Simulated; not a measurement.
Sn started on an As site in zincblende GaAs, 64 atoms, charge +1

The calculation used DFT, PBEsol, PAW, plane waves.

Command:

```sh
dft run in.yaml --threads 8 --pin off --max-ram 118750MiB --runs-dir r --events-out ev --progress --plain --backend cuda --devices 0, --max-vram 170GiB
```

The input less its lattice and atoms (starting moments on atoms near the defect: 2 μB in all):

```yaml
crystal:
  symmetry: { detect: false }
kpoints:
  mp_grid: { grid: [1, 1, 1], shift: [0.25, 0.25, 0.25] }
hamiltonian:
  xc: pbesol
total_charge: 1
magnetization:
  spin_polarized: true
scf:
  occupations: { method: fermi_dirac, width: 0.01 }
relax:
  f_tol: 0.03
  max_steps: 80
  escape_saddle: false
  adjacent_minimum: "off"
output:
  forces: true
  eigenvalues: true
  populations: true
  charged_corrections: { epsilon: 12.9 }
```

Start:

```xyz
64
Lattice="11.3200 0.0000 0.0000 0.0000 11.3200 0.0000 0.0000 0.0000 11.3200" Properties=species:S:1:pos:R:3 pbc="T T T"
Ga   11.2881   11.3121   11.3057
Ga    0.0102   11.2952    5.6622
Ga    0.0021    5.6229    0.0103
Ga    0.0154    5.6690    5.7034
Ga    5.6635   11.2957    0.0115
Ga    5.6474   11.3150    5.6537
Ga    5.6408    5.6551   11.2849
Ga    5.6678    5.6426    5.6681
Ga    2.8325    2.8297   11.3062
Ga    2.8168    2.7788    5.6420
Ga    2.8073    8.4516   11.3045
Ga    2.8624    8.4860    5.6507
Ga    8.4960    2.7883    0.0293
Ga    8.4705    2.8414    5.6667
Ga    8.5427    8.4598    0.0019
Ga    8.4988    8.5409    5.6473
Ga    2.8105    0.0239    2.8576
Ga    2.8421   11.2973    8.5005
Ga    2.8453    5.6698    2.8264
Ga    2.8432    5.6905    8.4742
Ga    8.4685    0.0075    2.8172
Ga    8.4935    0.0034    8.5083
Ga    8.5063    5.6779    2.8007
Ga    8.5027    5.6928    8.4874
Ga    0.0106    2.8233    2.8443
Ga    0.0094    2.8448    8.5351
Ga   11.3046    8.4650    2.8162
Ga   11.3134    8.4719    8.4842
Ga    5.6627    2.8545    2.7948
Ga    5.6636    2.8576    8.4727
Ga    5.6802    8.5019    2.8414
Ga    5.6366    8.4819    8.4904
As    1.3985    1.4063    1.3590
As    1.3959    1.4176    7.0848
As    1.3824    7.0541    1.4063
As    1.3883    7.0570    7.0762
As    7.0652    1.4034    1.4104
As    7.1045    1.4493    7.0533
As    7.0667    7.0730    1.4157
As    4.3080    4.2690    1.4412
As    4.2436    4.2318    7.0584
As    4.2525    9.9024    1.4274
As    4.2199    9.9189    7.0878
As    9.9187    4.2210    1.4329
As    9.9054    4.2327    7.0775
As    9.9187    9.9046    1.4424
As    9.9567    9.9276    7.0953
As    4.2231    1.3861    4.2457
As    4.2175    1.4374    9.9119
As    4.2233    7.0908    4.2772
As    4.2641    7.1099    9.9016
As    9.8758    1.4143    4.2372
As    9.9170    1.4126    9.9016
As    9.8810    7.0660    4.2615
As    9.8838    7.0554    9.9259
As    1.4016    4.2508    4.2271
As    1.4396    4.2528    9.9015
As    1.4268    9.9168    4.2421
As    1.4371    9.8652    9.9131
As    7.0492    4.2134    4.2744
As    7.1001    4.2674    9.8868
As    7.0678    9.8953    4.2326
As    7.0811    9.9068    9.9199
Sn    7.0587    7.0817    7.0792
```

Steps:

| step | energy less the first (eV) | largest force component (eV/Å) |
| --- | --- | --- |
| start | 0.000 | 1.155 |
| 1 | -0.638 | 0.184 |
| 2 | -0.677 | 0.036 |
| 3 | -0.679 | 0.012 |

A structure on the way, about -0.64 eV from the start:

```
Ga As Sn
1.0
    11.32000    0.00000    0.00000
     0.00000   11.32000    0.00000
     0.00000    0.00000   11.32000
Ga As Sn
32 31 1
Cartesian
  11.3186 0.0085 0.0136
  0.0187 0.0002 5.6594
  0.0206 5.6343 0.0268
  0.0247 5.6516 5.6732
  5.6480 11.3120 0.0213
  5.6482 0.0172 5.6501
  5.6517 5.6435 11.3197
  5.6114 5.5823 5.5940
  2.8361 2.8095 11.3186
  2.8203 2.7982 5.6553
  2.7910 8.5110 0.0178
  2.8533 8.4897 5.6382
  8.5071 2.8014 0.0337
  8.4716 2.8239 5.6596
  8.5060 8.4801 11.3168
  8.5728 8.5842 5.5839
  2.8284 0.0053 2.8448
  2.8176 0.0172 8.5085
  2.8217 5.6564 2.8260
  2.8356 5.6638 8.4772
  8.5014 0.0346 2.8122
  8.4850 11.3179 8.4973
  8.4916 5.6698 2.8268
  8.5735 5.5965 8.5726
  0.0033 2.8328 2.8473
  0.0258 2.8185 8.5260
  0.0146 8.5040 2.8081
  0.0004 8.4878 8.4844
  5.6542 2.8407 2.7983
  5.6527 2.8405 8.4787
  5.6681 8.4965 2.8294
  5.5829 8.5575 8.5759
  1.4129 1.4140 1.4232
  1.4058 1.4149 7.0702
  1.4118 7.0603 1.4165
  1.4155 7.0780 7.0633
  7.0530 1.4109 1.4084
  7.0728 1.4095 7.0764
  7.0704 7.0712 1.4091
  4.2305 4.2377 1.4115
  4.2078 4.2118 7.0576
  4.2305 9.8974 1.4228
  4.2106 9.9407 7.0778
  9.9014 4.2374 1.4265
  9.9345 4.2014 7.0709
  9.8997 9.9089 1.4136
  9.9344 9.9329 7.0756
  4.2386 1.4238 4.2197
  4.2540 1.4112 9.9060
  4.2230 7.0686 4.2164
  4.2044 7.0778 9.9499
  9.9068 1.4111 4.2522
  9.9048 1.4041 9.9100
  9.9395 7.0696 4.2218
  9.9397 7.0615 9.9424
  1.4241 4.2282 4.2417
  1.4324 4.2447 9.9136
  1.4143 9.9027 4.2383
  1.4008 9.9092 9.9051
  7.0751 4.2094 4.2045
  7.0761 4.2026 9.9366
  7.0705 9.9397 4.2100
  7.0682 9.9298 9.9324
  7.0675 7.0717 7.0687
```

End:

```xyz
64
Lattice="11.3200 0.0000 0.0000 0.0000 11.3200 0.0000 0.0000 0.0000 11.3200" Properties=species:S:1:pos:R:3 pbc="T T T"
Ga    0.0021    0.0000    0.0050
Ga    0.0178    0.0116    5.6606
Ga    0.0188    5.6511    0.0191
Ga    0.0131    5.6567    5.6626
Ga    5.6577    0.0110    0.0180
Ga    5.6596    0.0109    5.6615
Ga    5.6593    5.6571    0.0140
Ga    5.6004    5.5916    5.5996
Ga    2.8329    2.8263    0.0018
Ga    2.8176    2.8146    5.6596
Ga    2.8141    8.5038    0.0163
Ga    2.8347    8.4738    5.6525
Ga    8.5045    2.8125    0.0160
Ga    8.4787    2.8276    5.6538
Ga    8.4872    8.4822    0.0046
Ga    8.5851    8.5839    5.5987
Ga    2.8319    0.0012    2.8338
Ga    2.8155    0.0148    8.5065
Ga    2.8180    5.6602    2.8206
Ga    2.8329    5.6541    8.4778
Ga    8.5052    0.0172    2.8172
Ga    8.4846    0.0050    8.4870
Ga    8.4772    5.6543    2.8341
Ga    8.5866    5.6003    8.5874
Ga    0.0015    2.8326    2.8339
Ga    0.0145    2.8159    8.5069
Ga    0.0138    8.5054    2.8165
Ga    0.0055    8.4837    8.4864
Ga    5.6564    2.8192    2.8175
Ga    5.6536    2.8325    8.4790
Ga    5.6550    8.4757    2.8314
Ga    5.5990    8.5845    8.5863
As    1.4118    1.4114    1.4141
As    1.4139    1.4130    7.0674
As    1.4132    7.0649    1.4165
As    1.4165    7.0727    7.0737
As    7.0636    1.4133    1.4156
As    7.0724    1.4147    7.0743
As    7.0736    7.0716    1.4151
As    4.2359    4.2384    1.4160
As    4.2156    4.2148    7.0620
As    4.2432    9.9010    1.4164
As    4.2207    9.9201    7.0653
As    9.9015    4.2425    1.4162
As    9.9199    4.2206    7.0661
As    9.8999    9.9011    1.4108
As    9.9323    9.9319    7.0816
As    4.2404    1.4146    4.2409
As    4.2473    1.4116    9.9044
As    4.2219    7.0571    4.2183
As    4.2225    7.0639    9.9229
As    9.9067    1.4117    4.2467
As    9.9029    1.4080    9.9036
As    9.9230    7.0633    4.2236
As    9.9393    7.0764    9.9369
As    1.4169    4.2388    4.2409
As    1.4172    4.2417    9.9035
As    1.4164    9.9003    4.2458
As    1.4094    9.9014    9.9033
As    7.0624    4.2132    4.2167
As    7.0655    4.2216    9.9228
As    7.0650    9.9210    4.2225
As    7.0810    9.9315    9.9352
Sn    7.0611    7.0603    7.0627
```

The calculation finished and met its thresholds.

Time: 7.1 s of wall time on one NVIDIA GB200 with 8 processor threads, on a host shared with other runs; peak host memory 2.3 GiB.

(1) How much energy did the relaxation gain, and which atom moved most?

The moment started at 2 μB and ended at 2.0 μB; no other spin state is shown. The one k point has no symmetry partners, which can distort the end along one axis.

## Answers

(1) 0.68 eV in 3 steps, from a start with small random displacements; atom 24 (Ga) moved 0.16 Å, the median atom 0.04 Å (drift of the whole cell removed).
